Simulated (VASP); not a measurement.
A run of VASP 6.6.1 is set up as follows.

Contents of INCAR:

```
SYSTEM = SiC62
PREC     = Accurate       ! precision mode
ENCUT    = 420            ! plane-wave cutoff, eV
EDIFF    = 1E-6           ! SCF threshold, eV
ISMEAR   = -2             ! smearing method
LREAL    = Auto         
LASPH    = .TRUE.         ! aspherical terms in the spheres
NELM     = 80             ! most SCF steps
ALGO     = Normal         ! electronic algorithm
ISIF     = 2              ! what is computed and relaxed
LWAVE    = .FALSE.        ! write WAVECAR
LCHARG   = .FALSE.        ! write CHGCAR
ISPIN    = 2              ! spin polarisation
MAGMOM   = 0.16 0 0.16 0 0.16 0 0 0 0 0 0 0 0 0 0 0 0 0 0 0 0 0 0 0 0 0.16 0 0 0 0 0 0 0 0 0 0 0 0 0 0 0 0 0 0.16 0 0 0 0 0 0 0 0 0 0.16 0 0 0 0 0 0 0 0 0 ! initial moments
LORBIT   = 11             ! projections on sites
GGA      = PE             ! functional
NELECT   = 253          
ISYM     = 0            
NBANDS   = 144            ! bands
FERWE    = 127*1.0 17*0.0
FERDO    = 123*1.0 1.0 1.0 1.0 0.0 17*0.0
LUSENCCL = .FALSE.
```

File KPOINTS:

```
Automatic mesh
0
G
  1 1 1
  0 0 0
```

Contents of POSCAR:

```
SiC62                                   
1.0
    7.1440000000      0.0000000000      0.0000000000
    0.0000000000      7.1440000000      0.0000000000
    0.0000000000      0.0000000000      7.1440000000
  C               Si            
    62     1
Direct
     0.9852727764577345    0.2503365619508172    0.2483811036776449
     0.1209526012994395    0.3703472748579172    0.3703681874515010
     0.2506500972856833    0.9852258881782816    0.2485267051661477
     0.3704096174535957    0.1209459938914939    0.3704001935295434
     0.2524024728988463    0.2522427716998135    0.9846674400266243
     0.3705064835979964    0.3704764609605869    0.1215652867334468
     0.0003125842045858    0.0003450148473780    0.5005169096937792
     0.1246874120951964    0.1246549853550703    0.6244830963952298
     0.9988840002347370    0.2552631231480267    0.7468034541347240
     0.1256945182405506    0.3778557075975885    0.8702498739513622
     0.2553439208958909    0.9988005430053022    0.7467530090986232
     0.3778979839743232    0.1257598012876338    0.8701850761180889
     0.2475518610561005    0.2475223265722874    0.4960544741428224
     0.3738569116193656    0.3738834975175505    0.6221872201114774
     0.0000236520285325    0.5010724069515324    0.0003805251875920
     0.1249763479533797    0.6239275932184200    0.1246194718631909
     0.9993054786728277    0.7471442935997131    0.2547501302882419
     0.1261159956831578    0.8697368777958864    0.3781965417241617
     0.2477324102742635    0.4965678256601151    0.2477800424799505
     0.3740122803101644    0.6220308565551833    0.3743458450336532
     0.2559363011837119    0.7462277571204137    0.9982138579472030
     0.3787678683386204    0.8690768262337806    0.1267719153964620
     0.9995812661082398    0.4998733650283960    0.4993028956154327
     0.1254187406885211    0.6251266285337682    0.6256970993528165
     0.0040474078621931    0.7546527188962923    0.7546318099349287
     0.1397272238167629    0.8746634346240341    0.8766188930949605
     0.2511946999835418    0.5016154197814880    0.7471218748400308
     0.3778174376685031    0.6231158408518732    0.8743708412897818
     0.2508108883346297    0.7476115812650426    0.5014012500967119
     0.3773975413650399    0.8742257148271605    0.6236013561425002
     0.5011086484454003    0.0000389357109112    0.0003659376188905
     0.6238913460397616    0.1249610658205353    0.1246340664198941
     0.4966347452804311    0.2477155677138135    0.2477911346474466
     0.6220208538507639    0.3740420015492476    0.3743515629086356
     0.7471020149148443    0.9992402005999211    0.2548149213090075
     0.8696560778110788    0.1261994564344853    0.3782469854189379
     0.7462321329143938    0.2559231777608917    0.9982280918010237
     0.8690636982072515    0.3787722447953591    0.1267861451069101
     0.4999533088037610    0.9995017116846289    0.4993389324915816
     0.6250466949514908    0.1254982877301976    0.6256610703395605
     0.5016386303400074    0.2511938953440914    0.7470706872307074
     0.6230777537106273    0.3778677621600025    0.8743349767413218
     0.7545903744267947    0.0040540048984205    0.7545998197696077
     0.8743498929349643    0.1397741138906850    0.8764733071795383
     0.7476024598609936    0.2507742846127204    0.5013986375124067
     0.8741891109627623    0.3773884112141528    0.6235987447395364
     0.5002134855657894    0.5001780461714368    0.9986189502752025
     0.6247865179297608    0.6248219570271718    0.1263810477723326
     0.5019222515096193    0.7471322441368695    0.2506650216955558
     0.6233613777898799    0.8738061074783727    0.3779293145881946
     0.7471825564976274    0.5018841632879016    0.2506291621027435
     0.8738052996684776    0.6233845770161835    0.3778781296581884
     0.7544935189135653    0.7545235387314183    0.0034347017759700
     0.8725975293676412    0.8727572291023896    0.1403325573078328
     0.4993395937233737    0.4993274915464652    0.4991652322382633
     0.6256604101757600    0.6256725065162309    0.6258347659077056
     0.5029791433275511    0.7509580010871415    0.7506484332392853
     0.6283652465988324    0.8772844357822730    0.8772088600107111
     0.7509877213686017    0.5029691412696229    0.7506541488721779
     0.8772675902711351    0.6284321750442055    0.8772199549886509
     0.7511430917983329    0.7511165017117269    0.5028127847332242
     0.8774481429781269    0.8774776722014859    0.6289455347894928
     0.0624999974744638    0.0624999981561923    0.0624999982908291
```

Potentials or basis: VASP PAW PBE potentials, release 64 (C, Si).

The run is started by

```sh
$ cat potpaw_PBE.64/C/POTCAR potpaw_PBE.64/Si/POTCAR > POTCAR
$ mpirun -np 1 vasp_gam > vasp.out
```

Question: What does it give for the net moment?

Answer: 1.00 μB per cell.

Question: Estimate the largest force.

Answer: 0.013 eV/Å.

Forces in eV/Å, atoms in the order of the input:
```
C   -0.005  0.008 -0.001
C   -0.004 -0.001  0.005
C    0.002 -0.001 -0.002
C   -0.007 -0.001  0.003
C   -0.003  0.001  0.005
C   -0.002  0.002  0.004
C    0.001  0.002 -0.004
C   -0.001 -0.002  0.004
C   -0.001  0.011 -0.001
C   -0.002 -0.004 -0.001
C    0.010  0.001 -0.004
C   -0.003 -0.006  0.004
C   -0.003  0.000  0.001
C   -0.006 -0.006  0.000
C    0.001  0.005 -0.003
C   -0.001 -0.005  0.003
C    0.002  0.004  0.001
C    0.001 -0.011  0.001
C   -0.001  0.005 -0.001
C   -0.003 -0.003  0.002
C    0.003  0.000 -0.007
C   -0.001  0.001  0.004
C    0.002  0.005  0.001
C   -0.002 -0.005 -0.001
C    0.004  0.001 -0.005
C    0.005 -0.008  0.001
C    0.006  0.003 -0.008
C    0.000 -0.007  0.003
C    0.001  0.000 -0.004
C   -0.002 -0.002  0.001
C    0.003 -0.001 -0.007
C   -0.003  0.001  0.007
C    0.003  0.004  0.000
C   -0.002 -0.004  0.001
C    0.003  0.006 -0.004
C   -0.010 -0.001  0.004
C    0.001 -0.001 -0.004
C   -0.003  0.000  0.007
C    0.002  0.002  0.001
C   -0.002 -0.002 -0.001
C    0.003  0.008 -0.006
C   -0.003 -0.001  0.001
C    0.007  0.001 -0.003
C   -0.002  0.001  0.002
C    0.002  0.002 -0.001
C   -0.001  0.000  0.004
C    0.000  0.003 -0.012
C    0.000 -0.003  0.012
C    0.003  0.001 -0.001
C   -0.003 -0.008  0.006
C    0.000  0.007 -0.003
C   -0.006 -0.003  0.008
C    0.002 -0.002 -0.004
C    0.003 -0.001 -0.005
C    0.000  0.001  0.001
C    0.000 -0.001 -0.001
C    0.002  0.004 -0.001
C   -0.003 -0.004  0.000
C    0.003  0.003 -0.002
C    0.001 -0.005  0.001
C    0.006  0.006  0.000
C    0.003  0.000 -0.001
Si   0.000  0.000  0.000
```

Caveat: the cell carries a net charge on a neutralising background, which shifts energy and pressure.

The PBE single point behind this (63 atoms in its input) took 95 s of wall time on one NVIDIA H100 GPU, with one MPI rank of AMD EPYC 7R13 (Zen 3). The host and GPU were shared, so the time is rough.
